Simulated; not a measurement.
input.yaml

```yaml
crystal:
  lattice:
    - [2.7853678513, 0.0, 0.0]
    - [-1.3926839256, 2.4121993181, 0.0]
    - [0.0, 0.0, 4.4155477409]
  atoms:
    - { symbol: Ti, position: [0.3333333333, 0.6666666667, 0.25] }
    - { symbol: Ti, position: [0.6666666667, 0.3333333333, 0.75] }
hamiltonian:
  xc: lda
  pseudopotentials:
    kind: paw
    paw:
      Ti: "pseudopotentials/Ti.paw"
basis:
  ecutwfc: 420
  fft_grid_basis: typed
kpoints:
  mp_grid: { grid: [21, 21, 12], shift: [0, 0, 0] }
magnetization:
  spin_polarized: false
scf:
  occupations: { method: fermi_dirac, width: 0.1 }
output:
  stress: true
```

Terminal output

```
Warning: the record states the generating functional pbe (its physics header spells it `PBE`), which answers neither for hamiltonian.xc's functional nor for the lda family's — results may be inconsistent (PPs are generated against a specific XC)
Engine: dft, aarch64-unknown-linux-gnu
Pseudopotentials: kind: paw
Pseudopotential: Ti, paw, valence charge 12, recommended cutoff 420 eV (normal) 
Functional definition: SPW92
  exchange = slater_x
  correlation = pw_c
Crystal: 2 atoms, lattice volume = 29.667 Å³
Basis set: ecut = 420 eV, 579 PW (Γ)
Bands: 16, of which v1, the nominal top of the filled ones, is band 12 counted from 1 (11 counted from 0)
Symmetry: 24 space group operations
Space group: P63/mmc (ITA 194), of the structure as read, at distance tolerance 3.1e-5 Å
k-points: 336 of 5292
Non-local potential: Ti, projectors of the file, l = 0: 3, l = 1: 2, l = 2: 3, l = 3: 1
PAW form: soft (Blöchl's): semilocal exchange-correlation on the pseudo side does not see the compensation charge
PAW frozen core: Ti, regenerated for the run's functional, and the local potential with it (the file was generated under x = pbe(κ = 0.804, μ = 0.2195149727645171), c = pbe(β = 0.06672455060314922))
PAW one-centre angular grid: Ti, 590 points (default); XC on 64 Gauss nodes
Initial density: superposition of atomic densities (neutral atoms: chi_scale 0, normalization atom), corrected by the library's trained network
Initial wavefunctions: pseudopotential atomic-orbital guess
Functional: x = slater, c = lda
SCF iter   1: F=—  HF=-4900.548472 eV  |F-HF|=—  |Δ(HF+E_count)|=         —  Δρ=6.48e-3  dr2=5.55e-3  ethr=1.77e-3  ⟨swp⟩=4.5  Hψ=50649  notcnv=0  defer=20
automatic band count: the SCF goes on with 20 bands, as 16 were too few: the levels above may hold too much charge
SCF iter   2: F=—  HF=-4900.546776 eV  |F-HF|=—  |Δ(HF+E_count)|=   1.70e-3  Δρ=3.32e-3  dr2=1.41e-3  ethr=2.31e-5  ⟨swp⟩=1.0  Hψ=9408  notcnv=0  defer=20
SCF iter   3: F=—  HF=-4900.546488 eV  |F-HF|=—  |Δ(HF+E_count)|=   2.88e-4  Δρ=2.38e-4  dr2=5.89e-6  ethr=5.89e-6  ⟨swp⟩=2.8  Hψ=10566  notcnv=0  defer=20
SCF iter   4: F=—  HF=-4900.546489 eV  |F-HF|=—  |Δ(HF+E_count)|=   2.75e-7  Δρ=2.95e-5  dr2=1.37e-7  ethr=2.46e-8  ⟨swp⟩=2.3  Hψ=8767  notcnv=0  defer=20
iter 5 did not close the SCF: its close was put off for the readings that it lacked (scf_convergence_deferred on its scf_iter line)
SCF iter   5: F=-4900.546489 eV  HF=-4900.546489 eV  |F-HF|=3.25e-9  |Δ(HF+E_count)|=   1.99e-8  Δρ=6.23e-6  dr2=9.21e-9  ethr=5.71e-10  ⟨swp⟩=2.6  Hψ=10897  notcnv=0  defer=20
SCF iter   6: F=-4900.546489 eV  HF=-4900.546489 eV  |F-HF|=4.18e-11  |Δ(HF+E_count)|=  3.60e-10  Δρ=5.36e-7  dr2=4.40e-11  ethr=3.84e-11  ⟨swp⟩=2.0  Hψ=19399  notcnv=0
SCF 1 converged in 6 iterations: F = -4900.546489 eV  dr2 = 4.40e-11
SCF converged after 6 iterations
Free energy (F): -4900.546489 eV
Harris-Foulkes:  -4900.546489 eV  (|F-HF|=4.18e-11)
Internal energy: -4900.479050 eV  (E = F + TS)
E sigma→0 (E₀):  -4900.512769 eV
Entropy (-TS):   -0.067438 eV (-33.719 meV/atom)
Fermi energy:    15.691486 eV
--- Per-component energies (eV) ---
  E_band       = -249.713824
  E_kinetic    = 553.398753
  E_local      = -1458.664520  (includes V_loc(G=0)·N_el)
  E_nonlocal   = 25.192307
  E_hartree    = 611.460547
  E_xc         = -195.964592
  E_vxc        = -246.746052  (∫ρ·V_xc dr)
  E_paw        = -1999.515541  (= ΣΔE_a)
  E_vpaw       = -345.815912  (= ΣTr[D̂ρ^β])
  E_aug_tail   = 0.000206  (compensation charges beyond the density's cutoff)
  E_ewald      = -2437.038112
  E_core_change = 0.651901  (= ΣΔE_core)
  E_smearing   = -0.067438  (= −TS)
  E_closure    = 0.000000  (closes the sum)
  Σ components = -4900.546489   (vs F -4900.546489, Δ=0.00e0)
--- Stress (GPa, compression-positive) ---
       11.942915       0.000000      -0.000000
        0.000000      11.942915       0.000000
       -0.000000       0.000000      12.403883
  P = ⅓ Tr σ = 12.0966 GPa (120.966 kbar)
```

Timing: a run of the calculation behind this (2 atoms in its input) took 5 s on 4 threads (processor not recorded). The program was a development build.
